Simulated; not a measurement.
**Two states of CuF2**

```
Cu F
1.0
     4.68431    0.00000    0.00000
     0.00000    4.68431    0.00000
     0.00000    0.00000    3.07924
Cu F
2 4
Direct
  0.00000 0.00000 0.00000
  0.50000 0.50000 0.50000
  0.30400 0.30400 0.00000
  0.69600 0.69600 0.00000
  0.80400 0.19600 0.50000
  0.19600 0.80400 0.50000
```

Single point with PBE, with U_eff = 4.7 eV on Cu d (all-electron-ortho-atomic projectors). Cutoff 420 eV, PAW datasets, 5×5×8 Γ-centred k mesh, fermi-dirac filling (width 0.0476 eV).

State A: Cu1 up, Cu2 up (collinear spin). State B: Cu1 up, Cu2 down (collinear spin).

Q: Compare the two self-consistent states.

A: State B is lower by 3.9 meV an atom at zero smearing.

| state | free energy (meV/atom) | largest moment in a small sphere (μB) | net moment (μB/cell) | gap on mesh (eV) | pressure (GPa) | largest force (eV/Å) |
| --- | --- | --- | --- | --- | --- | --- |
| A | 3.9 | 0.81 | 2.00 | 0.97 | 6.7 | 1.15 |
| B | 0.0 | 0.79 | 0.00 | 1.48 | 6.6 | 1.19 |

Origin: a known structure type with other elements, at an estimated volume, so it need not be a known compound. Caveats: an odd or shifted mesh can miss the band edges, so this level's true gap may be smaller.

Run times: of two timed runs behind this (inputs of 6 atoms), the shorter needed 78 s of wall time and the longer 1.7 min, on one thread (processor not recorded). The program was a development build.
